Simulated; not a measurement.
Method: DFT PBE, scalar-relativistic, plane waves, PAW. Settings: cutoff 420 eV, Γ-centred meshes spaced at most about 0.3 Å⁻¹, and about 0.25 Å⁻¹ or finer for metals (2π included), Gaussian smearing. No spin polarisation.

Formation energies are uncorrected and refer to the elements' standard structures at the same level (O₂ as a molecule).

All energies are static (0 K, no zero-point motion). Only the structures computed here compete, so a lower one can exist. An odd number of electrons in the primitive cell allows no gap without spin; a larger cell or a magnetic state could open one. The cell is a metal run without spin; a magnetic state may lie lower.

A search for YLu2O4 gave 5 distinct relaxed structures. Coordination counts O atoms around Lu and Y (those within 1.25 times the shortest such distance or 1.15 times the sum of covalent radii, 1.27 where that leaves under three; a plus sign parts nearer from farther groups). Cells relaxed within their symmetry can be saddle points.

Question: Which structure of YLu2O4 came out lowest?

Answer: The one with space group R-3m (No. 166), reached from: a cell proposed by chemical analogy. It has a = 3.744 Å, c = 26.454 Å, 15.3 Å³/atom, no gap on the mesh. Around Y lie 6 O at 2.37 Å, 2 O at 3.23 Å, 6 Y at 3.74 Å and 6 Lu at 3.80 Å; Lu is surrounded by 4 O at 2.15–2.16 Å, 1 O at 2.47 Å, 3 Lu at 3.36 Å, 6 Lu at 3.74 Å and 3 Y at 3.80 Å; around O on its first site lie 3 Lu at 2.16 Å and 1 Lu at 2.47 Å; O on its second site has 1 Lu at 2.15 Å and 3 Y at 2.37 Å. Its energy over the elements is −3.23 eV/atom. Whether it is stable depends on the other phases of the system, which aren't compared here. An observed structure of this formula, if there is one, may be missing.

```
CELL_PARAMETERS angstrom
1.87204 1.08082 8.81803
-1.87204 1.08082 8.81803
0.00000 -2.16164 8.81803
ATOMIC_POSITIONS crystal
Y 0.00000 0.00000 0.00000
Lu 0.78463 0.78463 0.78463
Lu 0.21537 0.21537 0.21537
O 0.12206 0.12206 0.12206
O 0.70327 0.70327 0.70327
O 0.87794 0.87794 0.87794
O 0.29673 0.29673 0.29673
```

Question: How much higher is the P-3m1 structure with 17.2 Å³/atom and coordination Y 6+2, Lu 4 (reached from: a cell proposed by chemical analogy)?

Answer: 31 meV/atom. It has no gap on its mesh.

Question: How much higher is the P2/m structure with 15.0 Å³/atom and coordination Y 6, Lu 6 (reached from: LiMn2O4 type (P2/m))?

Answer: 100 meV/atom. It has no gap on its mesh.

Some structure types and database cells were kept out of the candidates from the start, so a known form may be missing.
